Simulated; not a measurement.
Here is an unrelaxed guess for BaMgH4.

```
CELL_PARAMETERS angstrom
5.15472 0.00000 0.00000
-2.57736 4.46412 0.00000
0.00000 0.00000 4.08737
ATOMIC_POSITIONS crystal
Ba 0.66667 0.33333 0.00000
Mg 0.00000 0.00000 0.00000
H 0.33333 0.66667 0.00000
H 0.66592 0.83296 0.50000
H 0.16704 0.83296 0.50000
H 0.16704 0.33408 0.50000
```

These are results of DFT PBE, scalar-relativistic, plane waves, PAW, not measurements. Settings: cutoff 420 eV, Γ-centred mesh 6×6×4 on the computed 6-atom cell, Gaussian smearing of 0.10 eV; no spin polarisation.

Formation energies are uncorrected and refer to the elements' standard structures at the same level (H₂ as a molecule).

Q: How far from equilibrium is it?

A: The pressure is -4.2 GPa (the mean over three directions, positive in compression), the largest force is 0.34 eV/Å, and the energy is +0.61 eV/atom against the elements. The shortest distance is 2.53 Å.

Q: Is it a good guess?

A: A rough one: relaxing gains about 0.21 eV/atom (the start's value is from the coarse mesh, so the gain is rough) in 15 ionic steps and ends at +0.40 eV/atom on the finer mesh. The symmetry stays P-6m2 (No. 187). The volume per atom shrinks by 16.6 %, from 15.7 to 13.1 Å³. The shortest distance goes from 2.53 Å (H–H) to 2.13 Å (Mg–H). The ratio c/a of the conventional cell changes by a factor of 0.79. Conventional cell: a = 5.258 Å, c = 3.278 Å. Ba has 15 H at 3.04–3.10 Å, 3 Mg at 3.04 Å and 2 Ba at 3.28 Å; Mg has 6 H at 2.13 Å, 3 H at 3.04 Å and 3 Ba at 3.04 Å; around H on a site of symmetry -6m2 lie 6 H at 2.35 Å, 3 Mg at 3.04 Å and 3 Ba at 3.04 Å; 1 more site not described.

The last run used a 9×9×12 mesh (in the run's order of axes) for its 6-atom cell and Gaussian smearing of 0.10 eV. With hydrogen, zero-point motion can shift formation energies by some tens of meV/atom. The relaxation can't lower the symmetry of the start, and the grade says only how near the guess is to its own end. A structure relaxed within its symmetry needn't be a true minimum.

Wall times with 6 atoms in the input, where recorded: PBE single point, 5.3 s; PBE cell relaxation (3 runs), 22 to 77 s each. They ran on one thread of Intel Xeon Platinum 8259CL (Skylake/Cascade Lake). Launch command: `dft run input.yaml --threads 1 --pin off --max-ram 2048MiB --backend cpu --events-out ev --progress --plain --runs-dir out`. This isn't a like-for-like benchmark. The hosts were shared, so the times are rough. The program was a development build.
